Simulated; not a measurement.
**Two states of OsO$_{2}$**

```yaml
crystal:
  lattice:
    - [4.61039, 0.00000, 0.00000]
    - [0.00000, 4.61039, 0.00000]
    - [0.00000, 0.00000, 3.03065]
  atoms:
    - { symbol: Os, position: [0.00000, 0.00000, 0.00000] }
    - { symbol: Os, position: [0.50000, 0.50000, 0.50000] }
    - { symbol: O, position: [0.30400, 0.30400, 0.00000] }
    - { symbol: O, position: [0.69600, 0.69600, 0.00000] }
    - { symbol: O, position: [0.80400, 0.19600, 0.50000] }
    - { symbol: O, position: [0.19600, 0.80400, 0.50000] }
```

Level: r2SCAN, with U_eff = 1.02 eV on Os d (all-electron-ortho-atomic projectors); 500 eV; 5×5×8 Γ-centred mesh; fermi-dirac occupations (width 0.0951 eV); the program, fixed geometry.

State A: Os1 down, Os2 up (collinear spin). State B: no moments (collinear spin).

**Question.** Compare the two self-consistent states.

**Answer.** State A is lower by 39.2 meV an atom at zero smearing; in free energy at this smearing B lies +34.0 meV an atom from A.

```csv
state,free energy (meV/atom),largest moment in a small sphere (μB),net moment (μB/cell),gap on mesh (eV),pressure (GPa),largest force (eV/Å)
A,0.0,0.81,0.00,metal,7.0,0.75
B,34.0,0.00,0.00,metal,2.1,0.57
```

Origin: a known structure type with other elements, at an estimated volume, so it need not be a known compound.

Cost: of two timed runs behind this (inputs of 6 atoms), the shorter took 1.7 min of wall time and the longer 5.9 min, on one thread (processor not recorded). The program was a development build.
